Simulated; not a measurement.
All numbers below come from an electronic-structure code, DFT PBE, scalar-relativistic, plane waves, PAW. All cells share a 420 eV cutoff and Γ-centred k meshes spaced at most about 0.3 Å⁻¹ (about 0.25 or finer for metals, 2π included). No spin polarisation in the final relaxations.

Temperature and zero-point effects are left out.

Two relaxed structures of Sc3B2P:

1.

```cif
data_structure
_symmetry_space_group_name_H-M 'P4/mmm'
_symmetry_Int_Tables_number 123
_cell_length_a 4.7049
_cell_length_b 4.7049
_cell_length_c 5.0366
_cell_angle_alpha 90.000
_cell_angle_beta 90.000
_cell_angle_gamma 90.000
_cell_volume 111.49
loop_
_atom_site_label
_atom_site_type_symbol
_atom_site_symmetry_multiplicity
_atom_site_Wyckoff_symbol
_atom_site_fract_x
_atom_site_fract_y
_atom_site_fract_z
_atom_site_occupancy
Sc1 Sc 1 a 0.00000 0.00000 0.00000 1
Sc2 Sc 2 e 0.00000 0.50000 0.50000 1
B1 B 2 h 0.50000 0.50000 0.84263 1
P1 P 1 b 0.00000 0.00000 0.50000 1
```

2.

```cif
data_structure
_symmetry_space_group_name_H-M 'P4/mmm'
_symmetry_Int_Tables_number 123
_cell_length_a 5.1425
_cell_length_b 5.1425
_cell_length_c 4.5407
_cell_angle_alpha 90.000
_cell_angle_beta 90.000
_cell_angle_gamma 90.000
_cell_volume 120.08
loop_
_atom_site_label
_atom_site_type_symbol
_atom_site_symmetry_multiplicity
_atom_site_Wyckoff_symbol
_atom_site_fract_x
_atom_site_fract_y
_atom_site_fract_z
_atom_site_occupancy
Sc1 Sc 2 f 0.50000 0.00000 0.00000 1
Sc2 Sc 1 c 0.50000 0.50000 0.00000 1
B1 B 1 b 0.00000 0.00000 0.50000 1
B2 B 1 a 0.00000 0.00000 0.00000 1
P1 P 1 d 0.50000 0.50000 0.50000 1
```

Task: Which is lower in energy, and by how much?

Result: Cell 1 is lower, by 1.12 eV/atom. Cell 1 has space group P4/mmm (No. 123), 18.6 Å³/atom and no gap on its mesh; cell 2 has space group P4/mmm (No. 123), 20.0 Å³/atom and no gap. Cell 1 holds B–B pairs (shortest 1.59 Å); in cell 2 the shortest B–B distance is 2.27 Å. The denser one is the lower, and pressure would at first widen the difference. In cell 1, Sc on a site of symmetry 4/mmm has 2 P at 2.52 Å; B has 1 B at 1.59 Å; P is surrounded by 4 Sc at 2.35 Å and 2 Sc at 2.52 Å; 1 more site not described. In cell 2, Sc on a site of symmetry mmm has 2 B at 2.57 Å, 2 Sc at 2.57 Å, 4 B at 3.43 Å and 4 P at 3.43 Å; around B on its first site lie 2 B at 2.27 Å; around P lie 2 Sc at 2.27 Å; 2 more sites not described. Both come from invented guesses. A third cell relaxed alike, in R-3m, lies 119 meV/atom below the lower of the two.

A magnetic state wasn't ruled out in cells without spin, among them P4/mmm at 20.0 Å³/atom. Cells relaxed within their symmetry can be saddle points.

Run times: 3 of the runs behind this (PBE cell relaxation; inputs of 6 atoms) took 2.3 to 5.4 min of wall time each, on one thread of Intel Xeon at 2.5 GHz (Skylake/Cascade Lake). Launch command: `dft run input.yaml --threads 1 --pin off --max-ram 2560MiB --backend cpu --events-out ev --progress --plain --runs-dir out`. The hosts were shared with other jobs. The program was a development build.
